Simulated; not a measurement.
Level of theory: DFT PBE, scalar-relativistic, plane waves, PAW. Several structures of SiCl5 were relaxed, and the powder pattern of one of them was computed from 10° to 70° in 2θ (λ = 1.5406 Å; lines under 1 % are left out).

Cu Kα1 powder pattern (kinematic, no thermal factors).
```tsv
2θ (°)	relative intensity
13.49	27
15.92	100
16.86	24
21.65	27
23.48	30
24.98	62
25.40	16
27.18	45
28.49	11
28.87	16
29.05	12
32.15	27
34.09	2
36.21	3
36.82	16
37.24	3
37.54	13
40.20	16
41.27	4
42.19	19
42.99	5
44.13	1
44.75	8
44.87	6
45.26	5
48.02	25
48.84	2
49.08	2
50.58	9
50.91	6
51.25	4
51.61	27
53.25	2
54.15	2
54.57	2
55.10	6
56.05	3
57.01	2
57.44	5
57.96	3
58.97	2
59.81	1
60.20	1
62.01	5
62.30	11
62.50	1
64.36	2
65.14	3
65.16	7
65.81	7
66.41	5
66.99	2
67.73	4
67.82	1
68.12	3
68.60	3
68.70	3
```

**Question.** Which structure gives it?
A.

```cif
data_structure
_symmetry_space_group_name_H-M 'P-3m1'
_symmetry_Int_Tables_number 164
_cell_length_a 7.5720
_cell_length_b 7.5720
_cell_length_c 10.5104
_cell_angle_alpha 90.000
_cell_angle_beta 90.000
_cell_angle_gamma 120.000
_cell_volume 521.88
loop_
_atom_site_label
_atom_site_type_symbol
_atom_site_symmetry_multiplicity
_atom_site_Wyckoff_symbol
_atom_site_fract_x
_atom_site_fract_y
_atom_site_fract_z
_atom_site_occupancy
Si1 Si 2 d 0.66667 0.33333 0.23466 1
Cl1 Cl 2 c 0.00000 0.00000 0.09532 1
Cl2 Cl 6 i 0.52034 0.47966 0.30034 1
Cl3 Cl 2 d 0.66667 0.33333 0.04128 1
```

B.

```cif
data_structure
_symmetry_space_group_name_H-M 'Pm'
_symmetry_Int_Tables_number 6
_cell_length_a 6.4008
_cell_length_b 7.3362
_cell_length_c 7.3314
_cell_angle_alpha 90.000
_cell_angle_beta 100.740
_cell_angle_gamma 90.000
_cell_volume 338.23
loop_
_atom_site_label
_atom_site_type_symbol
_atom_site_symmetry_multiplicity
_atom_site_Wyckoff_symbol
_atom_site_fract_x
_atom_site_fract_y
_atom_site_fract_z
_atom_site_occupancy
Si1 Si 1 a 0.42080 0.00000 0.35409 1
Cl1 Cl 1 a 0.09952 0.00000 0.31591 1
Cl2 Cl 1 a 0.18039 0.00000 0.80975 1
Cl3 Cl 2 c 0.54768 0.22752 0.48747 1
Cl4 Cl 1 a 0.50756 0.00000 0.09356 1
```

C.

```cif
data_structure
_symmetry_space_group_name_H-M 'P3m1'
_symmetry_Int_Tables_number 156
_cell_length_a 7.4017
_cell_length_b 7.4017
_cell_length_c 6.3520
_cell_angle_alpha 90.000
_cell_angle_beta 90.000
_cell_angle_gamma 120.000
_cell_volume 301.37
loop_
_atom_site_label
_atom_site_type_symbol
_atom_site_symmetry_multiplicity
_atom_site_Wyckoff_symbol
_atom_site_fract_x
_atom_site_fract_y
_atom_site_fract_z
_atom_site_occupancy
Si1 Si 1 a 0.00000 0.00000 0.34486 1
Cl1 Cl 1 c 0.66667 0.33333 0.04540 1
Cl2 Cl 1 a 0.00000 0.00000 0.02574 1
Cl3 Cl 3 d 0.85050 0.14950 0.45478 1
```

**Answer.** A. Its strongest line, at 2θ = 15.92°, has d = λ/(2 sin θ) = 5.563 Å and is the (1 0 1) reflection of the conventional P-3m1 cell with a = 7.572 Å, c = 10.510 Å. The others have their strongest lines at 12.1° (B); 13.8° (C).

The cells needn't be stable.
